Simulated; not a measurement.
## SnTe (F-43m): from the cell to its phonons

Aim: the phonons of SnTe (F-43m) at a cell relaxed beforehand at this level. After the zone centre comes a 4×4×4 q mesh on a 12×12×12 k mesh.

Program: an electronic-structure code. Level of theory: DFT PBEsol, scalar-relativistic, plane waves, PAW; PAW set soft_1. Results are calculated unless marked as measured.

### 1. The starting structure

Symmetry: F-43m, No. 216, cubic system. Conventional cell: a = 7.083 Å, b = 7.083 Å, c = 7.083 Å, α = 90.00°, β = 90.00°, γ = 90.00°. Nearest to Sn lie 4 Te at 3.07 Å. Nearest to Te lie 4 Sn at 3.07 Å. Farther neighbours and most contacts between anions are not listed.

### 2. Zone-centre response

The cell comes from relaxations at this level that are not shown. The zone centre comes first: it holds the modes that light can see, as far as symmetry allows. No field response is asked, since the mesh shows no gap.

input.yaml reads:

```yaml
crystal:
  lattice:
    - [0.0, 3.5416960247, 3.5416960247]
    - [3.5416960247, 0.0, 3.5416960247]
    - [3.5416960247, 3.5416960247, 0.0]
  atoms:
    - { symbol: Sn, position: [0.0, 0.0, 0.0] }
    - { symbol: Te, position: [0.75, 0.75, 0.75] }
kpoints:
  mp_grid: { grid: [12, 12, 12] }
hamiltonian:
  xc: pbesol
  pseudopotentials: { kind: paw, paw: { folder: soft_1 }, xc_functional: pbe }
scf:
  occupations: { method: methfessel_paxton, width: 0.2 }
output:
  eigenvalues: true
phonons:
  method: dfpt
```

On the command line:

```sh
$ dft run input.yaml --threads 4 --pin off --max-ram 10240MiB --backend cpu --events-out ev --progress --plain --runs-dir out
```

Numbers of over 12 decimals in the logs are rounded to 6 here.

What it wrote:

```text
zone centre: on kpoints.mp_grid the ground state, and the responses unless they are solved on pairs of k-points, stand on 163 of the mesh's 1728 k-points, reduced under 8 symmetry operations, with k and −k counted as one. Each operation leaves every solved displacement unchanged or reverses it
Engine: dft, x86_64-unknown-linux-gnu
Pseudopotentials: kind: paw
Pseudopotential: Sn, paw, valence charge 14, recommended cutoff 420 eV (normal), soft_1/Sn.paw
Pseudopotential: Te, paw, valence charge 16, recommended cutoff 420 eV (normal), soft_1/Te.paw
Functional definition: PBEsol
  exchange = pbesol_x
  correlation = pbesol_c
Crystal: 2 atoms, lattice volume = 88.851 Å³
Basis set: ecut = 420 eV, 1807 PW (Γ), exchange–correlation on 72×72×72 points (8 copies of the dense FFT grid, shifted against one another)
Bands: 19, of which v1, the nominal top of the filled ones, is band 15 counted from 1 (14 counted from 0)
Symmetry: 24 space group operations
k-points: 163 of 1728 (irreducible under 8 space group operations, time reversal used)
Non-local potential: Sn, projectors of the file, l = 0: 2, l = 1: 2, l = 2: 2, l = 3: 1
Non-local potential: Te, projectors of the file, l = 0: 2, l = 1: 2, l = 2: 2, l = 3: 1
PAW form: soft (Blöchl's): semilocal exchange-correlation on the pseudo side does not see the compensation charge
PAW frozen core: Sn, regenerated for the run's functional, and the local potential with it (the file was generated under x = pbe(κ = 0.804, μ = 0.219515), c = pbe(β = 0.066725))
PAW frozen core: Te, regenerated for the run's functional, and the local potential with it (the file was generated under x = pbe(κ = 0.804, μ = 0.219515), c = pbe(β = 0.066725))
PAW one-centre angular grid: Sn, 590 points (default); XC on 64 Gauss nodes
PAW one-centre angular grid: Te, 590 points (default); XC on 64 Gauss nodes
Initial density: superposition of atomic densities (chi_scale 0.1, normalization cell, long waves kept (reshape's long-wave potential 0.00 eV rms))
Initial wavefunctions: pseudopotential atomic-orbital guess
Functional: x = pbesol(κ = 0.804, μ = 0.123457), c = pbesol(β = 0.046)
SCF iter   1: F=—  HF=-12851.340328 eV  |F-HF|=—  |Δ(HF+E_count)|=         —  Δρ=1.17e-2  dr2=2.21e-1  ethr=3.10e-3  ⟨swp⟩=6.8  Hψ=16614  notcnv=0
preconditioner: auto → Kerker (q_TF=auto, 2.277 Å⁻¹)  [metal: Δε(μ)=0.160 eV  Ē_g=8.044 eV  σ=0.200 eV  W_gap=0.49  n_scr=14 (ndim 8)  ℏωp=12.5 eV  f_vac=0.139  D(μ)=0.20/eV (n_scr^D=0)]
SCF iter   2: F=—  HF=-12851.312497 eV  |F-HF|=—  |Δ(HF+E_count)|=   2.78e-2  S|Δr|=    0.00e0  Δρ=7.86e-3  dr2=1.07e-1  ethr=7.36e-4  ⟨swp⟩=1.0  Hψ=4401  notcnv=0
SCF iter   3: F=—  HF=-12851.288907 eV  |F-HF|=—  |Δ(HF+E_count)|=   2.36e-2  S|Δr|=    0.00e0  Δρ=1.68e-3  dr2=5.69e-3  ethr=3.57e-4  ⟨swp⟩=2.0  Hψ=3430  notcnv=0
SCF iter   4: F=—  HF=-12851.291608 eV  |F-HF|=—  |Δ(HF+E_count)|=   2.70e-3  S|Δr|=    0.00e0  Δρ=9.44e-4  dr2=1.56e-3  ethr=1.90e-5  ⟨swp⟩=2.0  Hψ=4730  notcnv=0
SCF iter   5: F=—  HF=-12851.292505 eV  |F-HF|=—  |Δ(HF+E_count)|=   8.97e-4  S|Δr|=    0.00e0  Δρ=4.10e-4  dr2=4.08e-4  ethr=5.19e-6  ⟨swp⟩=2.0  Hψ=4608  notcnv=0
SCF iter   6: F=—  HF=-12851.293198 eV  |F-HF|=—  |Δ(HF+E_count)|=   6.93e-4  S|Δr|=    0.00e0  Δρ=1.49e-4  dr2=2.56e-5  ethr=1.36e-6  ⟨swp⟩=2.0  Hψ=3952  notcnv=0
SCF iter   7: F=—  HF=-12851.293286 eV  |F-HF|=—  |Δ(HF+E_count)|=   8.73e-5  S|Δr|=    0.00e0  Δρ=3.29e-5  dr2=1.79e-6  ethr=8.53e-8  ⟨swp⟩=2.0  Hψ=4775  notcnv=0
SCF iter   8: F=—  HF=-12851.293288 eV  |F-HF|=—  |Δ(HF+E_count)|=   2.17e-6  S|Δr|=    0.00e0  Δρ=1.38e-5  dr2=4.47e-7  ethr=5.97e-9  ⟨swp⟩=3.0  Hψ=5712  notcnv=0
SCF iter   9: F=—  HF=-12851.293289 eV  |F-HF|=—  |Δ(HF+E_count)|=   1.12e-6  S|Δr|=    0.00e0  Δρ=6.52e-6  dr2=1.01e-7  ethr=1.49e-9  ⟨swp⟩=2.4  Hψ=4632  notcnv=0
SCF iter  10: F=—  HF=-12851.293289 eV  |F-HF|=—  |Δ(HF+E_count)|=   8.19e-8  S|Δr|=    0.00e0  Δρ=2.93e-6  dr2=1.34e-8  ethr=3.35e-10  ⟨swp⟩=2.5  Hψ=5131  notcnv=0
SCF iter  11: F=—  HF=-12851.293289 eV  |F-HF|=—  |Δ(HF+E_count)|=   3.45e-8  S|Δr|=    0.00e0  Δρ=7.39e-7  dr2=5.46e-10  ethr=4.47e-11  ⟨swp⟩=2.0  Hψ=3981  notcnv=0
SCF iter  12: F=—  HF=-12851.293289 eV  |F-HF|=—  |Δ(HF+E_count)|=   3.01e-9  S|Δr|=    0.00e0  Δρ=1.40e-7  dr2=1.50e-11  ethr=1.82e-12  ⟨swp⟩=2.1  Hψ=4393  notcnv=0
SCF iter  13: F=-12851.293289 eV  HF=-12851.293289 eV  |F-HF|=7.28e-12  |Δ(HF+E_count)|=  9.46e-11  S|Δr|=    0.00e0  Δρ=3.51e-8  dr2=9.20e-13  ethr=1.00e-12  ⟨swp⟩=8.1  Hψ=16575  notcnv=0
SCF 1 converged in 13 iterations: F = -12851.293289 eV  dr2 = 9.20e-13
  greatest PAW one-centre occupation: 0.998 electrons in one spin orbital (limit 2), on the Te atom at site 1 (counted from 0), in its partial waves of l = 2
DFPT response loops at Γ: preconditioner auto → none (partly filled bands, converged f_vac=0.182); β = 0.50; Broyden in place of MSR1
SCF converged after 13 iterations
Stability not checked: this state was not tested for a lower state beside it, because cold or Methfessel-Paxton smearing, or corrected tetrahedra, fill the levels in a way that the test cannot read (fill_not_monotonic; see scf.lower_state_search)
Free energy (F): -12851.293289 eV
Harris-Foulkes:  -12851.293289 eV  (|F-HF|=7.28e-12)
Internal energy: -12851.294295 eV  (E = F + TS)
E sigma→0 (E₀):  -12851.293541 eV
Entropy (-TS):   0.001006 eV (0.503 meV/atom)
Fermi energy:    5.502435 eV
--- Per-component energies (eV) ---
  E_band       = -470.804285
  E_kinetic    = 338.232066
  E_local      = -3475.636064  (includes V_loc(G=0)·N_el)
  E_nonlocal   = 215.512176
  E_hartree    = 1674.454670
  E_xc         = -245.267321
  E_vxc        = -180.741757  (∫ρ·V_xc dr)
  E_paw        = -8887.655921  (= ΣΔE_a)
  E_vpaw       = -717.080414  (= ΣTr[D̂ρ^β])
  E_aug_tail   = 0.000374  (compensation charges beyond the density's cutoff)
  E_ewald      = -2471.593926
  E_core_change = 0.659651  (= ΣΔE_core)
  E_smearing   = 0.001006  (= −TS)
  E_closure    = 0.000000  (closes the sum)
  Σ components = -12851.293289   (vs F -12851.293289, Δ=0.00e0)
--- Band table (eV; the first three rows and the last of 163) ---
  k-point 0: bands = [... 11 lower, 0.4236, 3.4150, 3.4150, 3.4150, 6.4332, 6.4332, 6.4332, 9.4417]
  k-point 1: bands = [... 11 lower, 0.2390, 3.3644, 3.3644, 3.4805, 6.4767, 6.5163, 6.5163, 9.6924]
  k-point 2: bands = [... 11 lower, -0.2078, 3.2384, 3.2384, 3.5609, 6.7137, 6.7236, 6.7236, 10.2786]
  k-point 162: bands = [... 11 lower, -2.0572, 1.8257, 1.9215, 5.5871, 6.8575, 7.6497, 8.5970, 10.8416]
--- Phonons (Γ-DFPT): 2 representative perturbations + reference, on 163 of 1728 k-points (Σ response iterations 6) ---
  k mesh reduced under 8 symmetry operations, with k and −k counted as one. Each operation leaves every solved displacement unchanged or reverses it
  ASR residual: 4.879e-5 → 0.000e0 eV/Å²; symmetrization residual: 2.582e-5 eV/Å²
  ASR residual per site (eV/Å²): 4.88e-5 2.51e-5
  Γ frequencies (cm⁻¹): 0.00 0.00 0.00 108.38 108.38 108.38
  non-analytic LO–TO correction: not included (Born effective charges unavailable; polar crystals: no LO–TO splitting at Γ)
```

The job ended after 21 s (4 threads of Intel Xeon 6975P-C (Granite Rapids), shared host; peak memory 1.1 GiB; 70 s of CPU time).

This step gave:

```yaml
volume_per_atom: 44.43 Å³
gap_on_the_k_mesh: 0 eV
sum_rule_residual_before_enforcement: 4.88e-5 eV/Å²
point_group: -43m
highest_optical_mode_at_the_zone_centre_no_lo_to_term: 108.4 cm⁻¹
lowest_optical_zone_centre_mode: 108.4 cm⁻¹
```

Patterns of degenerate modes are one choice out of their space. The modes at Γ (shares of kinetic energy by element, %):

```
mode  frequency (cm⁻¹)  symmetry  Sn %  Te %
   1               0.0  acoustic    48    52
   2               0.0  acoustic    48    52
   3               0.0  acoustic    48    52
   4             108.4        T2    52    48
   5             108.4        T2    52    48
   6             108.4        T2    52    48
```

Displacements in mode 4 (108.4 cm⁻¹), the largest set to 1:
```
Sn1  0.00  1.00  0.00
Te2  0.00 -0.93  0.00
```

Before it was imposed, the acoustic sum rule was missed by 4.9e-5 eV/Å². Small misses are needed for a sound result but don't prove that mesh and cutoff are converged. The lowest optical mode is real, 108 cm⁻¹.

(Continued in part 2 of 2.)

[Logs are printed without paths, hosts, clocks, repeated set-up lines and the standing remarks that a program may print on its own settings, such as how far it seeks lower states.]

[Hosts, paths, dates, database ids (printed as entryN), source tags and the programs' standing remarks are cut or masked in the printed files.]
